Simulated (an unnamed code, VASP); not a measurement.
SnTe2 in VASP and in the unnamed code

```
Sn Te
1.0
     3.05256   -3.42304    0.00000
     3.05256    3.42304    0.00000
     0.00000    0.00000    5.32550
Sn Te
1 2
Cartesian
  0.0000 0.0000 2.6628
  3.0526 -1.6565 0.0000
  3.0526 1.6565 0.0000
```

Alike in both runs: functional PBE; k mesh 4 × 4 × 4; occupations gaussian, width 0.1 eV; no spin polarisation.

The unnamed code relaxed the structure, and its values are those at the end. VASP's run is a single point on that final structure, the one shown.

|  | VASP | unnamed code |
| --- | --- | --- |
| version | VASP 6.6.1 | unnamed code |
| potentials or method | VASP PAW PBE potentials, release 64 (Sn_d, Te) | scalar-relativistic, plane waves, PAW |
| plane-wave cutoff (eV) | 520 | 420 |
| valence electrons in the cell | 26 | 46 |

The unnamed code gave:

```
gap on the k mesh at the Fermi level (eV) : none
pressure (GPa)                            : 0.0
rms of the force components (eV/Å)        : 0.004
```

Problem. Which values does VASP return?

Solution. gap on the k mesh at the Fermi level (eV): none; pressure (GPa): 0.0; rms of the force components (eV/Å): 0.005.

A gap of «none» marks a metal or a gap that the smearing closes. The two sets of potentials don't hold the same shells in valence.

Spin-orbit coupling is left out, which matters for the levels of Te.

Cost of the runs:

- unnamed code: 27 s of wall time on 1 thread of an Arm Neoverse V2, started by `dft run input.yaml --threads 1 --pin off --max-ram 2048MiB --backend cpu --events-out ev --progress --plain --runs-dir out`.

Each run was timed once on a host shared with other jobs, which can slow it. The unnamed code's time covers its whole relaxation, of 8 steps. The unnamed code was a development build. These times show the scale of the cost.
